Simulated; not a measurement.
# Relaxing Li2AlBi

Level of theory: DFT PBE, scalar-relativistic, plane waves, PAW. Cutoff 420 eV, Γ-centred k mesh, Gaussian smearing, no spin polarisation in the final step.

The start puts Li2AlBi on the sites of a reported LaInPd2 cell (P6_3/mmc, No. 194), with Al in place of La, Bi in place of In, Li in place of Pd, at a guessed volume.

```
CELL_PARAMETERS angstrom
4.28623 0.00000 0.00000
-2.14312 3.71199 0.00000
0.00000 0.00000 8.63245
ATOMIC_POSITIONS crystal
Li 0.33333 0.66667 0.57730
Li 0.66667 0.33333 0.07730
Li 0.33333 0.66667 0.92270
Li 0.66667 0.33333 0.42270
Al 0.33333 0.66667 0.25000
Al 0.66667 0.33333 0.75000
Bi 0.00000 0.00000 0.00000
Bi 0.00000 0.00000 0.50000
```

Cell and atoms relax at zero pressure; the relaxation can't lower the symmetry of the start. After a coarse first stage the cell is made exact in the group found at 0.06 Å.

The zero of energy is the elements' standard structures at the same level; no fitted shifts are applied.

Describe the relaxed structure.

It keeps P6_3/mmc (No. 194). Conventional cell: a = 4.708 Å, c = 8.644 Å. Li has 3 Bi at 2.81 Å, 1 Li at 2.87 Å, 1 Al at 2.89 Å, 3 Al at 3.07 Å and 3 Li at 3.08 Å; around Al lie 2 Li at 2.89 Å, 6 Li at 3.07 Å and 6 Bi at 3.47 Å; Bi has 6 Li at 2.81 Å and 6 Al at 3.47 Å.

```cif
data_structure
_symmetry_space_group_name_H-M 'P6_3/mmc'
_symmetry_Int_Tables_number 194
_cell_length_a 4.7081
_cell_length_b 4.7081
_cell_length_c 8.6439
_cell_angle_alpha 90.000
_cell_angle_beta 90.000
_cell_angle_gamma 120.000
_cell_volume 165.93
loop_
_atom_site_label
_atom_site_type_symbol
_atom_site_symmetry_multiplicity
_atom_site_Wyckoff_symbol
_atom_site_fract_x
_atom_site_fract_y
_atom_site_fract_z
_atom_site_occupancy
Li1 Li 4 f 0.33333 0.66667 0.58395 1
Al1 Al 2 c 0.33333 0.66667 0.25000 1
Bi1 Bi 2 a 0.00000 0.00000 0.00000 1
```

What are its volume, energy, density and gap?

The volume per atom is 20.74 Å³. The density is 5.00 g/cm³, the energy over the elements is -0.09 eV/atom and the gap on the 12×12×6 mesh is 0 eV (a metal).

The final run used a 12×12×6 mesh on its 8-atom cell and 0.10 eV smearing. The k mesh leaves about 4 meV/atom of noise in metals. Spin–orbit coupling is left out. A structure relaxed within its symmetry needn't be a true minimum.

Cost: 4 runs of about 2.8 core-minutes in all, on Intel Xeon Platinum 8488C (Sapphire Rapids) (shared hosts).